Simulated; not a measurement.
# Is this RuF4 structure a true minimum?

It was reached by relaxing an invented guess, and it needn't be the stable form of this composition.

All numbers below come from an electronic-structure code, DFT PBE, scalar-relativistic, plane waves, PAW. Plane waves to 420 eV, a k mesh through Γ of 10×10×6 on the computed 5-atom cell and Gaussian smearing (0.02 eV); no spin polarisation.

The cell below (5 atoms, space group P4/mmm (No. 123)) is relaxed within its symmetry.

```
Ru F
1.0
     3.39528    0.00000    0.00000
     0.00000    3.39528    0.00000
     0.00000    0.00000    5.83767
Ru F
1 4
Direct
  0.00000 0.00000 0.00000
  0.50000 0.00000 0.19663
  0.00000 0.50000 0.80337
  0.50000 0.00000 0.80337
  0.00000 0.50000 0.19663
```

For the test a repeat of it with 10 atoms (edges 3.40, 5.84, 6.79 Å) was strained at random (σ = 1.5 % a component), the atoms were moved at random (σ = 0.15 Å), and all was relaxed again on a coarse 4×2×2 mesh (in the run’s order of axes) with 0.10 eV smearing, with no symmetry imposed.

Weakly bound directions are ill-defined at this level, which has no dispersion term.

**Question.** What happens?

**Answer.** It returns, within 1 meV/atom of the unmoved cell on that mesh and with the same symmetry when read at 0.1 Å (P-1 at 0.01 Å, so small strains and shifts remain). No instability shows in this cell; modes of other wave vectors, which need another repeat, aren't tested.

Wall times, where recorded: PBE single point (10 atoms), 9.6 s; PBE cell relaxation (2 runs, 5 to 10 atoms), 1.7 to 4.1 min each. They ran on one thread of Intel Xeon at 2.5 GHz (Skylake/Cascade Lake). Launch command: `dft run input.yaml --threads 1 --pin off --max-ram 2560MiB --backend cpu --events-out ev --progress --plain --runs-dir out`. This isn't a like-for-like benchmark. The hosts were shared, so the times are rough. The program was a development build.
